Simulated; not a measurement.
BeCdO₂, ordered on the zincblende lattice (P-4m2) with 4 atoms a cell, relaxed with r2SCAN. The symmetry is P-4m2 (No. 115, tetragonal); a = 2.983 Å, c = 4.816 Å in the conventional setting, 10.71 Å³ an atom. Be is surrounded by 4 O at 1.71 Å; O is surrounded by 2 Be at 1.71 Å and 2 Cd at 2.17 Å; Cd is surrounded by 4 O at 2.17 Å.

The axes x, y and z are those of this cell:
```xyz
4
Lattice="2.9825 0.0000 0.0000 0.0000 2.9825 0.0000 0.0000 0.0000 4.8164" Properties=species:S:1:pos:R:3 pbc="T T T"
Be    0.0000    0.0000    0.0000
O     0.0000    1.4913    0.8334
Cd    1.4913    1.4913    2.4082
O     1.4913    0.0000    3.9830
```

Unstrained: The PBE gap is direct at Γ: 1.005 eV. With r2SCAN the gap is 1.414 eV and direct, at Γ. The HSE06 gap is direct at Γ: 2.433 eV. Meshes: PBE 8×8×6, r2SCAN 8×8×6, HSE06 6×6×4. Strains are changes of length per length. After each strain the atoms were relaxed again with r2SCAN within the symmetry that the strain leaves, so tilts or polar shifts that break it weren't tested; points keep the names that they have in the unstrained zone. These are computed values for a spin-unpolarised cell that may be hypothetical; none is a measurement.

(1) For epitaxial +5.39 % in the xy plane, how far does the free direction move, and what happens to the gap?

(2) Estimate what biaxial -0.62 % in x and y, z held does to the gap.

Results:

(1) The normal strain at zero normal stress is -5.61 %, 1.04 of the in-plane strain with the sign turned. PBE: the gap goes from 1.005 to 0.995 eV (-0.010 eV). r2SCAN: the gap goes from 1.414 to 1.408 eV (-0.006 eV). HSE06: the gap goes from 2.433 to 2.412 eV (-0.021 eV).

(2) PBE: the gap goes from 1.005 to 1.021 eV (+0.016 eV). r2SCAN: the gap goes from 1.414 to 1.432 eV (+0.018 eV). HSE06: the gap goes from 2.433 to 2.456 eV (+0.023 eV). The r2SCAN energy rises by 0.8 meV an atom.

The runs are scalar-relativistic, without spin-orbit coupling.

The meshes of the hybrids are coarse, so their gaps aren't converged to the digits shown.

Wall-clock times with 4 atoms in the input: PBE single point (2 runs), 1.5 to 2 s each on 4 threads; r2SCAN single point (3 runs), 3 to 9.4 s each on 2 to 4 threads; PBE band structure, 5.3 s on 2 threads; r2SCAN relaxation, 28 s on 2 threads; HSE06 single point (3 runs), 24 to 62 s each on 2 to 4 threads; PBE relaxation, 43 s on 2 threads. They ran on Arm Neoverse V1 or Intel Xeon Platinum 8488C (Sapphire Rapids). Each time covers all that its run computed. The hosts were shared with other jobs. The program was a development build.
